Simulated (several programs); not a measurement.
What each method gives for ZnBr2 (3R-MoS2 type)

ZnBr2 in the 3R-MoS2 structure, relaxed with r2SCAN+rVV10 in the unnamed code, was computed with several methods. The symmetry is R3m (No. 160, trigonal); a = 3.628 Å, c = 19.642 Å in the conventional setting, 24.88 Å³ an atom. Zn is surrounded by 6 Br at 2.66 Å; Br is surrounded by 3 Zn at 2.66 Å. The cell comes from a prototype generator: it can be a known phase or a hypothetical one. Spin polarisation is off.

```cif
data_structure
_symmetry_space_group_name_H-M 'R3m:H'
_symmetry_Int_Tables_number 160
_cell_length_a 3.6281
_cell_length_b 3.6281
_cell_length_c 19.6423
_cell_angle_alpha 90.000
_cell_angle_beta 90.000
_cell_angle_gamma 120.000
_cell_volume 223.91
loop_
_atom_site_label
_atom_site_type_symbol
_atom_site_symmetry_multiplicity
_atom_site_Wyckoff_symbol
_atom_site_fract_x
_atom_site_fract_y
_atom_site_fract_z
_atom_site_occupancy
Zn1 Zn 3 a 0.66667 0.33333 0.33333 1
Br1 Br 3 a 0.33333 0.66667 0.25023 1
Br2 Br 3 a 0.66667 0.33333 0.08311 1
```

Gaps and times are for a single point on this cell; volume and bulk modulus come from each method's own relaxation or energy curve at fixed shape, which is too stiff where a cell has free coordinates or axes. Times are rough, from shared hosts (Arm Neoverse V1), and each method has its own mesh and cell size. A double dagger marks a value from a curve with shape and coordinates held. A star marks a curve whose lowest point is an end point. PM6 (MOPAC), PM7 (MOPAC), GFN1-xTB (tblite), GFN2-xTB (tblite) treat a cluster of cells at its zone centre, which samples few k points: where these miss a band edge, the gap comes out too large for that reason alone. Gaps from k meshes are read at a limited set of points (mesh, symmetry points, PBE's band edges), so each method's own least gap may be somewhat smaller. xTB and the PM methods were fitted mostly to molecules, and can miss a solid's gap by electronvolts. Minimal bases can be far off for gaps. Times of the plane-wave ladder aren't listed, since it ran on unlike processors and cards. Curves at held shape can't give the bulk modulus of a layered or molecular crystal, so none is listed. GLLB-SC's gap includes the derivative discontinuity. G0W0 is at finite bands, cutoff and mesh. d marks a direct gap, i an indirect one (no mark: not told apart), a dash a value that wasn't computed or didn't pass its checks.

```json
{"method": "light PBE (260 eV and a coarse mesh)", "kind": "light plane-wave", "gap (eV)": "2.35 i", "own volume (Å³/atom)": "–", "bulk modulus (GPa)": "–", "atoms computed": "3", "processor time": "1.9 s"}
{"method": "GFN1-xTB (tblite)", "kind": "tight binding", "gap (eV)": "2.86", "own volume (Å³/atom)": "–", "bulk modulus (GPa)": "–", "atoms computed": "cluster", "processor time": "–"}
{"method": "GFN2-xTB (tblite)", "kind": "tight binding", "gap (eV)": "3.98", "own volume (Å³/atom)": "27.59*‡", "bulk modulus (GPa)": "–", "atoms computed": "cluster", "processor time": "–"}
{"method": "PM7 (MOPAC)", "kind": "semi-empirical", "gap (eV)": "7.39", "own volume (Å³/atom)": "25.87‡", "bulk modulus (GPa)": "–", "atoms computed": "cluster", "processor time": "–"}
{"method": "PM6 (MOPAC)", "kind": "semi-empirical", "gap (eV)": "4.90", "own volume (Å³/atom)": "–", "bulk modulus (GPa)": "–", "atoms computed": "cluster", "processor time": "–"}
{"method": "PBE", "kind": "semilocal", "gap (eV)": "2.31 i", "own volume (Å³/atom)": "–", "bulk modulus (GPa)": "–", "atoms computed": "3", "processor time": "–"}
{"method": "PBE/single zeta (GPAW)", "kind": "small basis", "gap (eV)": "2.23 i", "own volume (Å³/atom)": "–", "bulk modulus (GPa)": "–", "atoms computed": "3", "processor time": "–"}
{"method": "PBE/SZV (CP2K)", "kind": "small basis", "gap (eV)": "2.61 i", "own volume (Å³/atom)": "–", "bulk modulus (GPa)": "–", "atoms computed": "3", "processor time": "–"}
{"method": "r2SCAN", "kind": "semilocal", "gap (eV)": "2.90 i", "own volume (Å³/atom)": "–", "bulk modulus (GPa)": "–", "atoms computed": "3", "processor time": "–"}
{"method": "PBE/DZVP (CP2K)", "kind": "small basis", "gap (eV)": "2.34 i", "own volume (Å³/atom)": "26.50‡", "bulk modulus (GPa)": "–", "atoms computed": "3", "processor time": "–"}
{"method": "GLLB-SC (GPAW)", "kind": "model potential", "gap (eV)": "3.87", "own volume (Å³/atom)": "–", "bulk modulus (GPa)": "–", "atoms computed": "3", "processor time": "–"}
{"method": "G0W0@r2SCAN (140 eV screening cutoff)", "kind": "many-body", "gap (eV)": "4.14", "own volume (Å³/atom)": "–", "bulk modulus (GPa)": "–", "atoms computed": "3", "processor time": "–"}
{"method": "G0W0@PBE (210 eV screening cutoff)", "kind": "many-body", "gap (eV)": "3.82", "own volume (Å³/atom)": "–", "bulk modulus (GPa)": "–", "atoms computed": "3", "processor time": "–"}
```

Against r2SCAN (2.90 eV) and with closed or daggered gaps left aside, the nearest gap at the points sampled is that of GFN1-xTB (tblite) (-0.04 eV) and the farthest that of PM7 (MOPAC) (+4.49 eV). r2SCAN is only a yardstick of convenience: semilocal gaps usually lie below measured ones, which GLLB-SC and hybrids aim to mend.

The runs are scalar-relativistic, without spin-orbit coupling.
